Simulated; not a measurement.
Trial structure of Rb2TiPtC6N6, not yet relaxed:

Space group Fm-3m (No. 225). a = 10.231 Å, b = 10.231 Å, c = 10.231 Å, α = 90.00°, β = 90.00°, γ = 90.00°
```json
{"atom": "Rb", "site": "8c", "symmetry": "-43m", "x": "0.2500", "y": "0.7500", "z": "0.7500"}
{"atom": "Ti", "site": "4a", "symmetry": "m-3m", "x": "0.0000", "y": "0.0000", "z": "0.0000"}
{"atom": "Pt", "site": "4b", "symmetry": "m-3m", "x": "0.5000", "y": "0.0000", "z": "0.0000"}
{"atom": "C", "site": "24e", "symmetry": "4m.m", "x": "0.1894", "y": "0.0000", "z": "0.0000"}
{"atom": "N", "site": "24e", "symmetry": "4m.m", "x": "0.3038", "y": "0.0000", "z": "0.0000"}
```

Theory: DFT PBE, scalar-relativistic, plane waves, PAW. Cutoff 420 eV; k points 4×4×4 on the computed 16-atom cell (Γ-centred); Gaussian smearing, width 0.10 eV; collinear spin from starting moments 0.0 0.0 1.0 0.0 0.0 0.0 0.0 0.0 0.0 0.0 0.0 0.0 0.0 0.0 0.0 0.0 μB.

The zero of energy is the elements' standard structures at the same level (N₂ as a molecule); no fitted shifts are applied.

Task: How far from equilibrium is it?

Result: The pressure is 12.5 GPa (it wants to expand), the largest force is 2.20 eV/Å, and the energy is +0.36 eV/atom against the elements. The shortest distance is 1.17 Å.

Task: Is it a good guess?

Result: A fair one: relaxing gains about 0.16 eV/atom (the start's value is from the coarse mesh, so the gain is rough) in 13 ionic steps and ends at +0.20 eV/atom on the finer mesh. The symmetry stays Fm-3m (No. 225). The volume per atom grows by 28.2 %, from 16.7 to 21.4 Å³. The shortest distance goes from 1.17 Å (C–N) to 1.18 Å (C–N). Conventional cell: a = 11.114 Å. Rb is surrounded by 12 N at 3.97 Å and 12 C at 3.97 Å; Ti is surrounded by 6 C at 2.18 Å; around Pt lie 6 N at 2.20 Å; C is surrounded by 1 N at 1.18 Å, 1 Ti at 2.18 Å, 4 C at 3.08 Å, 1 Pt at 3.38 Å and 4 Rb at 3.97 Å; N has 1 C at 1.18 Å, 1 Pt at 2.20 Å, 4 N at 3.11 Å, 1 Ti at 3.36 Å and 4 Rb at 3.97 Å.

The last run used collinear spin, a 6×6×6 mesh for its 16-atom cell and Gaussian smearing of 0.10 eV. Spin–orbit coupling, which can matter for Pt, is left out. The reference form of C is held partly by dispersion forces, which this level lacks. The magnetic state reached may not be the lowest. The relaxation can't lower the symmetry of the start, and the grade says only how near the guess is to its own end. A structure relaxed within its symmetry needn't be a true minimum.

Wall times with 16 atoms in the input, where recorded: PBE single point, 21 s; PBE cell relaxation (2 runs), 1.9 to 3 min each. They ran on one thread of Intel Xeon Platinum 8488C (Sapphire Rapids). Launch command: `dft run input.yaml --threads 1 --pin off --max-ram 2560MiB --backend cpu --events-out ev --progress --plain --runs-dir out`. The times give a sense of scale, and aren't a controlled comparison. The hosts were shared, so the times are rough. The program was a development build.
